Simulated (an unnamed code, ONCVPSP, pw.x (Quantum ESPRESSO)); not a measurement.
## W: does the ONCV potential hold in the solid?

W (Z = 74), optimised norm-conserving Vanderbilt (ONCV), made with ONCVPSP 4.0.1.1 (patched build) (PBE, scalar-relativistic). Core [Kr] 4d10 4f14, reference 5s2 5p6 5d4 6s2. Waves: 5s+6s: rc 2.00 bohr, ncon 4, nbas 7, qcut 5.7 1/bohr, 2 projectors; 5p: rc 1.75 bohr, ncon 5, nbas 8, qcut 9 1/bohr, 2 projectors, debl 1.2 Ha; 5d: rc 1.70 bohr, ncon 3, nbas 6, qcut 6.4 1/bohr, local. Local part: the d channel. Core correction: none.

In the p channel the program set the typed energies aside and used -1.588, 0.250 Ha.

Atomic tests: cutoffs needed: 28 Ha and 33 Ha (the cutoffs (Ha) at which the residual kinetic energy of the hardest occupied pseudo-wave falls to 1 and 0.1 mHa per electron); ghost test: no bound ghost flagged; no localised positive-energy state flagged; largest excitation error: -637 meV (all-electron minus pseudo) for 5s1 5p6 5d4 6s2, out of 4 test configurations.

Crystal test: fcc W in pw.x 7.5, no spin, 14³ k-points, Fermi–Dirac smearing 0.01 Ry, cutoffs 80/320 Ry. The reference is all-electron LAPW (unnamed code) with the same functional, mesh and smearing; V0 and B0 come from Birch–Murnaghan fits to the pressures at five volumes. Errors are pseudo minus all-electron; Δ is the rms difference of the E(V) curves that follow from these fits, minima aligned, over ±6 % about the mean V0. Mesh and smearing are coarse, so the numbers serve the comparison and aren't converged zero-temperature values; the lattice is a test structure that the element need not adopt.

All-electron: a0 = 4.039 Å (V0 = 16.47 Å³/atom), B0 = 280.9 GPa.

Q: How far does the potential miss the all-electron equation of state?

A: mean pressure error (GPa): -2.47; a0 (Å): 4.027; a0 error (%): -0.29; B0 error (%): +0.6; Δ (meV/atom): 9.0.

```tsv
V (Å³/atom)	P all-electron (GPa)	P pseudo (GPa)
15.654	15.90	12.98
16.066	7.42	4.75
16.478	-0.06	-2.51
16.890	-6.66	-8.92
17.302	-12.47	-14.54
```

Q: At the middle volume, how do free energy and pressure move when the wave cutoff is lowered (ecutrho kept at four times it)?

A:

```json
{"cutoff (Ry)": "36", "shift of F (meV/atom)": "+3224.4", "shift of P (GPa)": "-76.45"}
{"cutoff (Ry)": "48", "shift of F (meV/atom)": "+708.3", "shift of P (GPa)": "-33.04"}
{"cutoff (Ry)": "64", "shift of F (meV/atom)": "+36.0", "shift of P (GPa)": "-3.40"}
```

Input at the middle volume:

```
&control
  calculation='scf', prefix='x', pseudo_dir='./', outdir='./tmp', tstress=.true., disk_io='none'
/
&system
  ibrav=0, nat=1, ntyp=1, ecutwfc=80, ecutrho=320, nbnd=15,
  occupations='smearing', smearing='fd', degauss=0.01
/
&electrons
  conv_thr=1e-09, mixing_beta=0.4, electron_maxstep=70
/
ATOMIC_SPECIES
W 1.0 W.UPF
CELL_PARAMETERS angstrom
  0.00000000 2.01972156 2.01972156
  2.01972156 0.00000000 2.01972156
  2.01972156 2.01972156 0.00000000
ATOMIC_POSITIONS crystal
W 0.0000 0.0000 0.0000
K_POINTS automatic
14 14 14 0 0 0
```

```bash
pw.x < W.scf.in > W.scf.out
```

Lines of the output:

```
Message from routine setup:
     using ibrav=0 with symmetry is DISCOURAGED, use correct ibrav instead
     lattice parameter (alat)  =       5.3977  a.u.
     unit-cell volume          =     111.1991 (a.u.)^3
     number of electrons       =        14.00
     number of Kohn-Sham states=           15
     kinetic-energy cutoff     =      80.0000  Ry
     charge density cutoff     =     320.0000  Ry
     scf convergence threshold =      1.0E-09
     Exchange-correlation= PBE
     number of k points=   104  Fermi-Dirac smearing, width (Ry)=  0.0100
     iteration #  1     ecut=    80.00 Ry     beta= 0.40
     total energy              =    -137.13979607 Ry
     estimated scf accuracy    <       0.03848611 Ry
     iteration #  2     ecut=    80.00 Ry     beta= 0.40
     total energy              =    -137.14050940 Ry
     estimated scf accuracy    <       0.00557217 Ry
     iteration #  3     ecut=    80.00 Ry     beta= 0.40
     total energy              =    -137.14121506 Ry
     estimated scf accuracy    <       0.00032582 Ry
     iteration #  4     ecut=    80.00 Ry     beta= 0.40
     total energy              =    -137.14122984 Ry
     estimated scf accuracy    <       0.00000591 Ry
     iteration #  5     ecut=    80.00 Ry     beta= 0.40
     total energy              =    -137.14123142 Ry
     estimated scf accuracy    <       0.00000055 Ry
     iteration #  6     ecut=    80.00 Ry     beta= 0.40
     total energy              =    -137.14123150 Ry
     estimated scf accuracy    <          1.0E-09 Ry
     iteration #  7     ecut=    80.00 Ry     beta= 0.40
     total energy              =    -137.14123150 Ry
     estimated scf accuracy    <          1.2E-09 Ry
     iteration #  8     ecut=    80.00 Ry     beta= 0.40
     the Fermi energy is    21.0250 ev
!    total energy              =    -137.14123150 Ry
     estimated scf accuracy    <          1.6E-11 Ry
     smearing contrib. (-TS)   =      -0.00527343 Ry
     The total energy is F=E-TS. E is the sum of the following terms:
     one-electron contribution =     -21.12920226 Ry
     hartree contribution      =      16.98117561 Ry
     xc contribution           =     -15.26475209 Ry
     ewald contribution        =    -117.72317934 Ry
     convergence has been achieved in   8 iterations
          total   stress  (Ry/bohr**3)                   (kbar)     P=      -25.11
     Message from routine punch:
     Nothing written, as per user request (disk_io='none')
```

The run at the middle volume (104 k-points, 8 iterations) took about 29 s on one core of a shared host (Neoverse-N1, 64 threads, 124 GiB, load 61).
